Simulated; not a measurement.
# LaSi, settings compared

input.yaml:

```yaml
crystal:
  lattice:
    - [4.427223, 0.0, 0.0]
    - [2.213611, -6.684048, 0.0]
    - [0.0, 0.0, -6.550037]
  atoms:
    - { symbol: Si, position: [0.40206, 0.19588, 0.44428] }
    - { symbol: Si, position: [0.59794, 0.80412, 0.94428] }
    - { symbol: Si, position: [0.59794, 0.80412, 0.55572] }
    - { symbol: Si, position: [0.40206, 0.19588, 0.05572] }
    - { symbol: La, position: [0.04827, 0.90346, 0.25] }
    - { symbol: La, position: [0.95173, 0.09654, 0.75] }
    - { symbol: La, position: [0.22565, 0.5487, 0.75] }
    - { symbol: La, position: [0.77435, 0.4513, 0.25] }
  symmetry: { tolerance: 0.0003 }
kpoints:
  mp_grid: { grid: [4, 4, 3], shift: [0, 0, 0] }
magnetization:
  spin_polarized: false
scf:
  occupations: { method: fermi_dirac }
hamiltonian:
  pseudopotentials: { kind: paw }
  xc: pbe
basis:
  ecutwfc: 420
output:
  forces: true
  stress: true
  eigenvalues: true
```

Run with:

```bash
dft run input.yaml --threads 1 --pin off --max-ram 2560MiB --backend cpu --events-out ev --progress --plain --runs-dir out
```

Origin of the cell: a known structure type with other elements, at an estimated volume, so it need not be a known compound.

The smearing width isn't typed, so it takes its default of 0.1 eV.

Output of this run (shortened):

```
Pseudopotentials: kind: paw
Pseudopotential: Si, paw, valence charge 4, recommended cutoff 420 eV (normal), Si.paw
Pseudopotential: La, paw, valence charge 11, recommended cutoff 420 eV (normal), La.paw
Functional definition: PBE
  exchange = pbe_x(kappa = kappa, mu = beta*pi^2/3)
  correlation = pbe_c(beta = beta)
Crystal: 8 atoms, lattice volume = 193.827 Å³
Basis set: ecut = 420 eV, 3765 PW (Γ), exchange–correlation on 60×96×90 points (8 copies of the dense FFT grid, shifted against one another)
Bands: 38, of which v1, the nominal top of the filled ones, is band 30 counted from 1 (29 counted from 0)
Symmetry: 8 space group operations
Space group: Cmcm (ITA 63), of the structure as read, at distance tolerance 1.7e-3 Å
k-points: 14 of 48
[… 4 lines left out …]
Initial density: superposition of atomic densities (neutral atoms: chi_scale 0, normalization atom), corrected by the library's trained network
Functional: x = pbe(κ = 0.804, μ = 0.219515), c = pbe(β = 0.066725)
SCF iter   1: F=—  HF=-27549.412684 eV  Δρ=3.05e-3  dr2=5.30e-2
SCF iter   2: F=—  HF=-27549.406846 eV  Δρ=1.72e-3  dr2=1.19e-2
SCF iter   3: F=—  HF=-27549.406518 eV  Δρ=3.67e-4  dr2=4.60e-4
SCF iter   4: F=—  HF=-27549.406521 eV  Δρ=9.14e-5  dr2=2.37e-5
SCF iter   5: F=—  HF=-27549.406488 eV  Δρ=2.30e-5  dr2=1.54e-6
SCF iter   6: F=-27549.406488 eV  HF=-27549.406488 eV  Δρ=5.32e-6  dr2=6.38e-8
SCF 1 converged in 6 iterations: F = -27549.406488 eV  dr2 = 6.38e-8
SCF converged after 6 iterations
Free energy (F): -27549.406488 eV
Harris-Foulkes:  -27549.406488 eV  (|F-HF|=6.73e-10)
Internal energy: -27549.221770 eV  (E = F + TS)
E sigma→0 (E₀):  -27549.314129 eV
Entropy (-TS):   -0.184719 eV (-23.090 meV/atom)
Fermi energy:    11.269523 eV
--- Per-component energies (eV) ---
  E_band       = -55.893907
  E_kinetic    = 940.415662
  E_local      = -1276.628749  (includes V_loc(G=0)·N_el)
  E_nonlocal   = 483.832404
  E_hartree    = 422.131533
  E_xc         = -784.542293
  E_vxc        = -785.842718  (∫ρ·V_xc dr)
  E_paw        = -23715.061465  (= ΣΔE_a)
  E_vpaw       = -261.935238  (= ΣTr[D̂ρ^β])
  E_aug_tail   = 0.000025  (compensation charges beyond the density's cutoff)
  E_ewald      = -3619.368886
  E_smearing   = -0.184719  (= −TS)
  Σ components = -27549.406488   (vs F -27549.406488, Δ=0.00e0)
--- Forces (eV/Å), atoms counted from 1 ---
  atom   1  Si     0.000000     0.419584     0.494553
  atom   2  Si    -0.000000    -0.419584     0.494553
  atom   3  Si    -0.000000    -0.419584    -0.494553
  atom   4  Si     0.000000     0.419584    -0.494553
  atom   5  La     0.000000     0.132242    -0.000000
  atom   6  La    -0.000000    -0.132242     0.000000
  atom   7  La     0.000000     0.168013    -0.000000
  atom   8  La    -0.000000    -0.168013     0.000000
  max |Σ_I F_I| component: 5.55e-17 eV/Å
--- Stress (GPa, compression-positive) ---
        6.089383      -0.000000       0.000000
       -0.000000       3.527897      -0.000000
        0.000000      -0.000000       4.341981
  P = ⅓ Tr σ = 4.6531 GPa (46.531 kbar)
```

The same input was run again with these changes:

1. `scf.convergence.dr2_threshold` default → 1.0e-11
2. `basis.xc_grid` default → 1; `accuracy` default → low
3. `basis.ecutwfc` 420 → "29.4 Ry"; `crystal.symmetry` { tolerance: 0.0003 } → { detect: false }
4. `hamiltonian.xc` pbe → scan0x; `scf.max_iter` default → 80

| run | end | SCF iterations | P (GPa) | max force component (eV/Å) | moment (μB) | ΔE(σ→0) (meV/atom) |
| --- | --- | --- | --- | --- | --- | --- |
| base | converged | 6 | 4.65 | 0.495 | – | 0 |
| 1 | converged | 10 | 4.65 | 0.495 | – | 0.00 |
| 2 | converged | 6 | 4.65 | 0.495 | – | -0.02 |
| 3 | converged | 6 | 4.65 | 0.495 | – | 0.19 |
| 4 | input refused | 0 | – | – | – | – |

Energies are compared only where functional, datasets, charge and starting cell are the same.

Caveats of the base run: no spin-orbit coupling, though heavy elements are present; the k mesh is coarse if the cell is a metal.

Run 3: the cutoff lies below the datasets' advice.

The base run took 8.3 s on 1 thread of Arm Neoverse V1, on a shared host, peak memory 0.43 GiB, from the program's own first density.
